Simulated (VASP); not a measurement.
# YSb in VASP: how settings move the PBE single point

The PBE single point of YSb built on the zincblende prototype is repeated with altered inputs. Which of them can be trusted? This is a trial cell built on a prototype, not taken from a measured structure, and it needn't be the compound's ground state.

The runs shown are made with VASP 6.6.1. PAW datasets, plane waves. All values are calculated for a non-magnetic (in the reference) cell, which may be hypothetical.

### Step 1. The structure to begin with

The cell comes from an earlier relaxation with r2SCAN in another program. Some of the altered inputs switch spin polarisation on.

It is cubic, F-43m (No. 216); a = 6.937 Å in the conventional setting, 41.72 Å³ an atom. Y has 4 Sb at 3.00 Å; Sb has 4 Y at 3.00 Å.

Structure file:

```xyz
2
Lattice="0.0000 3.4683 3.4683 3.4683 0.0000 3.4683 3.4683 3.4683 0.0000" Properties=species:S:1:pos:R:3 pbc="T T T"
Y     0.0000    0.0000    0.0000
Sb    1.7341    1.7341    1.7341
```

### Step 2. The reference run

Contents of INCAR:

```
ENCUT = 520.000000
SIGMA = 0.020000
EDIFF = 1.00e-07
GGA = PE
PREC = Accurate
IBRION = -1
ISIF = 2
ISMEAR = -1
NBANDS = 15
NELM = 120
NSW = 0
LASPH = .TRUE.
LCHARG = .FALSE.
LWAVE = .FALSE.
LREAL = .FALSE.
```

Contents of KPOINTS:

```
KPOINTS created by Atomic Simulation Environment
0
Gamma
6 6 6
0 0 0
```

Contents of POSCAR:

```
Y  Sb
 1.0000000000000000
     0.0000000000000000    3.4682596681847486    3.4682596681847486
     3.4682596681847486    0.0000000000000000    3.4682596681847486
     3.4682596681847486    3.4682596681847486    0.0000000000000000
 Y   Sb
   1   1
Cartesian
  0.0000000000000000  0.0000000000000000  0.0000000000000000
  1.7341298340923743  1.7341298340923743  1.7341298340923743
```

A file KPOINTS_OPT adds named points for the levels; it doesn't enter the self-consistent loop.

Potentials: the recommended PBE PAW datasets, 16 valence electrons.

Started as:

```
$ mpirun -np 1 vasp_std
```

### Step 3. Variant 1

Edit INCAR of step 2 so:

```diff
@@ -15 +15,3 @@
 LREAL = .FALSE.
+ISPIN = 2
+MAGMOM = 0.5 0.5
```

KPOINTS is that of step 2.

POSCAR is that of step 2.

### Step 4. Variant 2

Contents of INCAR:

```
SIGMA = 0.020000
EDIFF = 1.00e-07
GGA = PE
PREC = Accurate
IBRION = -1
ISIF = 2
ISMEAR = -1
NBANDS = 15
NSW = 0
LASPH = .TRUE.
LCHARG = .FALSE.
LWAVE = .FALSE.
LREAL = .FALSE.
NELM = 95
ENCUTT = 520
```

KPOINTS is that of step 2.

POSCAR is that of step 2.

**Question.** What will these runs give? Wanted: for each run, changed; ending; energy change; pressure; electronic steps; usable.

**Answer**, as computed:

| run | changed | ending | energy change (meV/atom) | pressure (GPa) | gap on the mesh (eV; negative: overlap) | electronic steps | time | usable |
| --- | --- | --- | --- | --- | --- | --- | --- | --- |
| ref. | – | converged | 0 | 0.3 | 1.45 | 16 | 30 s | yes |
| 1 | ISPIN = 2, MAGMOM = 0.5 0.5 | converged | 0.0 | 0.3 | – | 17 | 56 s | yes |
| 2 | ENCUTT = 520 | converged | 3.6 | 0.1 | 1.44 | 16 | 7.9 s | no |

What this shows: Of 2 altered inputs, 1 ended normally on a faulty or unsound input, 1 gave usable results.

Time and hardware: 3 timed runs behind this (inputs of 2 atoms) took 7.9 to 56 s of wall time each, on one MPI rank of Intel Xeon Platinum 8488C. Among them: PBE single point, 30 s. The hosts were shared, so the times are rough.
